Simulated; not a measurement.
# MgSe: the cell at several levels of theory

The task here is to estimate one member of a computed series from the others.

Program: an electronic-structure code. PAW datasets, plane waves, zero pressure. Computed, not measured; no magnetism was allowed, and the structure may never have been made.

## Starting point

In-plane lattice: a = 4.072 Å, b = 4.072 Å, γ = 120.0°; thickness between the outer nuclei 0.40 Å. Around Mg lie 3 Se at 2.38 Å; around Se lie 3 Mg at 2.38 Å.

The structure in full:

```xyz
2
Lattice="4.0716 0.0000 0.0000 -2.0358 3.5261 0.0000 0.0000 0.0000 16.0000" Properties=species:S:1:pos:R:3 pbc="T T F"
Mg    0.0000    2.3507    8.0000
Se    2.0358    1.1754    8.4000
```
The sheet repeats along a and b alone.

The first run:

File input.yaml:

```yaml
crystal:
  lattice:
    - [4.0716090135, 0.0, 0.0]
    - [-2.0358045068, 3.52611684, 0.0]
    - [0.0, 0.0, 16.0]
  atoms:
    - { symbol: Mg, position: [0.3333333333, 0.6666666667, 0.5] }
    - { symbol: Se, position: [0.6666666667, 0.3333333333, 0.525] }
  periodic: [true, true, false]
kpoints:
  mp_grid: { grid: [6, 6, 1] }
hamiltonian:
  xc: pbe
scf:
  occupations: { method: fermi_dirac, width: 0.02 }
relax:
  f_tol: 0.005
  cell: {}
```

Among the steps run: PBE: cell and atoms; Relaxing with r2SCAN; Relaxing with PBEsol; Relaxing with LDA; HSE06: cell and atoms.

One of the session's tables, all rows but one given; the rest of the session is left out.

```
 level  a (Å)  area (Å²/atom)
   PBE      ?               ?
r2SCAN  4.281           7.936
PBEsol  4.280           7.933
   LDA  4.234           7.761
 HSE06  4.284           7.945
```

Q: Estimate the row for PBE from the others.

The run gave: a (Å): 4.311; area (Å²/atom): 8.047. In the column «a (Å)» it is the highest.

In words: From the start to the first minimum the area moved by +12.1 %. LDA gives the smallest cell and PBE the largest; they differ by 3.7 % in area, a mean of 1.8 % in length.

To keep in mind: Warnings in the runs' records: band table not solved further, structure snapped to symmetry, slab cell height set, xc potential rough in thin density.

Wall time of the runs with 2 atoms in the input: r2SCAN relaxation, 7.7 s; PBE relaxation, 13 s; LDA relaxation, 18 s; PBEsol relaxation, 21 s; HSE06 relaxation, 55 s. They ran on one NVIDIA H100 GPU, with 2 threads of AMD EPYC 7R13 (Zen 3). This isn't a like-for-like benchmark. The hosts were shared, so the times are rough. The program was a development build.
